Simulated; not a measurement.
# MgBr2 (fluorite) under strain

MgBr2 built on the fluorite prototype, relaxed with r2SCAN in a plane-wave code. The symmetry is Fm-3m (No. 225, cubic); conventional cell a = 6.803 Å, 26.23 Å³ an atom. Around Mg lie 8 Br at 2.95 Å; around Br lie 4 Mg at 2.95 Å.

The axes x, y and z are those of this cell:
```
Mg Br
1.0
     0.00000    3.40130    3.40130
     3.40130    0.00000    3.40130
     3.40130    3.40130    0.00000
Mg Br
1 2
Direct
  0.00000 0.00000 0.00000
  0.25000 0.25000 0.25000
  0.75000 0.75000 0.75000
```

Unstrained: The PBE gap is indirect, 1.778 eV (X to Γ), below the direct gap of 2.552 eV at X. r2SCAN gives an indirect gap of 2.594 eV, from X to Γ; the least direct gap is 3.131 eV at X. HSE06 gives an indirect gap of 2.839 eV, from X to Γ; the least direct gap is 3.553 eV at X. Meshes: PBE 6×6×6, r2SCAN 6×6×6, HSE06 4×4×4. Strains are changes of length per length, and xy shears are angles. After each strain the atoms were relaxed again with r2SCAN within the symmetry that the strain leaves, so tilts or polar shifts that break it weren't tested; points keep the names that they have in the unstrained zone. One strained cell lies below the unstrained one, which is therefore a saddle: all changes count from an unstable reference. The calculation is spin-unpolarised, and the structure need not be a phase that has been made.

Changes of the least gap in eV (an overlap counts as a negative gap):

| strain | volume change (%) | space group | PBE | r2SCAN | HSE06 | energy rise, r2SCAN (meV/atom) |
| --- | --- | --- | --- | --- | --- | --- |
| isotropic -2.93 % on every length | -8.5 | Fm-3m | +0.283 | +0.304 | +0.309 | 29.7 |
| xy shear, engineering strain (angle) -5.19 % | -0.1 | Immm | +0.028 | +0.028 | +0.030 | -3.8 |
| epitaxial -3.57 % in the xy plane, free normal strain +0.22 % | -6.8 | I4/mmm | +0.066 | +0.072 | +0.081 | 28.8 |

Isotropic -2.93 % on every length. HSE06: the gap goes from 2.839 to 3.148 eV (+0.309 eV). Stress change with r2SCAN, compression positive: xx +4.61, yy +4.61, zz +4.61 GPa. For HSE06, dE_g/d ln V = -3.5 eV over this step.

Xy shear, engineering strain (angle) -5.19 %. HSE06: the gap goes from 2.839 to 2.869 eV (+0.030 eV). Stress change with r2SCAN, compression positive: xx +0.06, yy +0.06, zz +0.11, xy -0.89 GPa.

Epitaxial -3.57 % in the xy plane, free normal strain +0.22 %. HSE06: the gap goes from 2.839 to 2.920 eV (+0.081 eV). Stress change with r2SCAN, compression positive: xx +5.38, yy +5.38, zz +0.05 GPa.

Spin-orbit coupling is left out.

The meshes of the hybrids are coarse, so their gaps aren't converged to the digits shown.

Wall-clock times with 3 atoms in the input: PBE single point (4 runs), 0.54 to 1.5 s each; r2SCAN single point (4 runs), 1.2 to 3.4 s each; HSE06 single point (4 runs), 9.7 to 36 s each. They ran on 2 to 4 threads of Arm Neoverse V2 (where recorded). Each time covers all that its run computed. Some hosts were shared, so the times are rough. The program was a development build.
